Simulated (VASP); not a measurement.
**From an unnamed-code input to VASP: AlGaAs2 (distorted ordered alloy on zincblende lattice)**

Unnamed-code input

```yaml
crystal:
  lattice:
    - [1.979, 1.2641, 6.4912]
    - [-2.0894, 1.209, 6.5348]
    - [-0.1029, -2.2186, 6.4679]
  atoms:
    - { symbol: Al, position: [0.0451, 0.9847, 0.9642] }
    - { symbol: Ga, position: [0.4592, 0.5317, 0.5085] }
    - { symbol: As, position: [0.3538, 0.3898, 0.3538] }
    - { symbol: As, position: [0.9057, 0.8012, 0.9056] }
kpoints:
  mp_grid: { grid: [6, 6, 6] }
hamiltonian:
  xc: lda
scf:
  occupations: { method: fermi_dirac, width: 0.02 }
  n_extra_bands: 5
output:
  forces: true
  stress: true
  eigenvalues: true
```

**Question.** Write VASP inputs for this cell and level of theory.

**Answer.** 

INCAR

```
LASPH = .TRUE.
LREAL = .FALSE.
LWAVE = .FALSE.
NSW = 0
LELF = .TRUE.
GGA = CA
LCHARG = .TRUE.
PREC = Accurate
ISIF = 2
IBRION = -1
SIGMA = 0.02
NBANDS = 21
NELM = 120
EDIFF = 1E-7
ISMEAR = -1
ENCUT = 520
```

KPOINTS

```
KPOINTS created by Atomic Simulation Environment
0
Gamma
6 6 6
0 0 0
```

POSCAR

```
Al Ga As
 1.0000000000000000
     1.9790000000000001    1.2641000000000000    6.4912000000000001
    -2.0893999999999999    1.2090000000000001    6.5347999999999997
    -0.1029000000000000   -2.2185999999999999    6.4679000000000002
 Al  Ga  As
   1   1   2
Cartesian
 -2.0673954600000002 -0.8916609099999996 12.9639198599999990
 -0.2545018299999998  0.0951419200000001  9.7442393499999991
 -0.1506839399999998  0.1335661000000000  7.1321946199999999
  0.0251667800000000  0.1043820100000004 16.9720918400000009
```

VASP ran with the recommended LDA PAW datasets (26 valence electrons in the cell). Other inputs would serve too.

```
                                                                   unnamed                               VASP
gap between bands v and c on the k mesh  -0.05 eV (bands overlap: a metal)  -0.08 eV (bands overlap: a metal)
         least direct gap on the k mesh                            0.13 eV                            0.10 eV
                               pressure                            0.6 GPa                            1.0 GPa
                          largest force                          2.80 eV/Å                          2.83 eV/Å
```

Each program uses its own PAW datasets. VASP's cell holds 26 valence electrons and the unnamed code's 46. LDA means the Perdew–Zunger form with relativistic exchange in VASP and the Perdew–Wang form in the unnamed code. The unnamed code's stress includes a Pulay correction; VASP's doesn't.

Run time: the LDA single point behind this (4 atoms in its input) took 4.5 min on one MPI rank of Intel Xeon 6975P-C. Command: `mpirun -np 1 vasp_std`. The host was shared with other jobs, which can slow a run.
